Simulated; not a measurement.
Level of theory: DFT PBE, scalar-relativistic, plane waves, PAW. All cells share a 420 eV cutoff and Γ-centred k meshes spaced at most about 0.3 Å⁻¹ (about 0.25 or finer for metals, 2π included). No spin polarisation.

Temperature and zero-point effects are left out.

Question: Order these relaxed structures of In₃O by energy, lowest first, with the energy over the lowest of them.
A.

```cif
data_structure
_symmetry_space_group_name_H-M 'P6_3/mmc'
_symmetry_Int_Tables_number 194
_cell_length_a 8.4766
_cell_length_b 8.4766
_cell_length_c 3.1827
_cell_angle_alpha 90.000
_cell_angle_beta 90.000
_cell_angle_gamma 120.000
_cell_volume 198.05
loop_
_atom_site_label
_atom_site_type_symbol
_atom_site_symmetry_multiplicity
_atom_site_Wyckoff_symbol
_atom_site_fract_x
_atom_site_fract_y
_atom_site_fract_z
_atom_site_occupancy
In1 In 6 h 0.79797 0.59594 0.25000 1
O1 O 2 c 0.33333 0.66667 0.25000 1
```

B.

```cif
data_structure
_symmetry_space_group_name_H-M 'P4/mbm'
_symmetry_Int_Tables_number 127
_cell_length_a 7.8730
_cell_length_b 7.8730
_cell_length_c 3.1644
_cell_angle_alpha 90.000
_cell_angle_beta 90.000
_cell_angle_gamma 90.000
_cell_volume 196.15
loop_
_atom_site_label
_atom_site_type_symbol
_atom_site_symmetry_multiplicity
_atom_site_Wyckoff_symbol
_atom_site_fract_x
_atom_site_fract_y
_atom_site_fract_z
_atom_site_occupancy
In1 In 4 g 0.64737 0.14737 0.00000 1
In2 In 2 a 0.00000 0.00000 0.00000 1
O1 O 2 c 0.00000 0.50000 0.50000 1
```

C.

```cif
data_structure
_symmetry_space_group_name_H-M 'Cm'
_symmetry_Int_Tables_number 8
_cell_length_a 5.8092
_cell_length_b 3.3546
_cell_length_c 9.6150
_cell_angle_alpha 90.000
_cell_angle_beta 102.108
_cell_angle_gamma 90.000
_cell_volume 183.20
loop_
_atom_site_label
_atom_site_type_symbol
_atom_site_symmetry_multiplicity
_atom_site_Wyckoff_symbol
_atom_site_fract_x
_atom_site_fract_y
_atom_site_fract_z
_atom_site_occupancy
In1 In 2 a 0.87244 0.50000 0.10121 1
In2 In 2 a 0.26458 0.00000 0.77960 1
In3 In 2 a 0.30595 0.50000 0.41716 1
O1 O 2 a 0.38978 0.50000 0.66065 1
```

Answer: C (0 meV/atom), B (107 meV/atom), A (200 meV/atom). Forms: C Cm; B P4/mbm; A P6_3/mmc. Counting In atoms around O (those within 1.25 times the shortest such distance or 1.15 times the sum of covalent radii; the shortest distance is added where it is long for a bond): C has O 4; B has O 4; A has O 6 from 2.5 Å. Origin: A and B, invented; C, invented, then shaken at random and relaxed again.

In Cm an odd number of electrons in the primitive cell allows no gap without spin; a larger cell or a magnetic state could open one. Cells relaxed within their symmetry can be saddle points. Some types were kept out of the candidates beforehand, so the set may lack a known form.
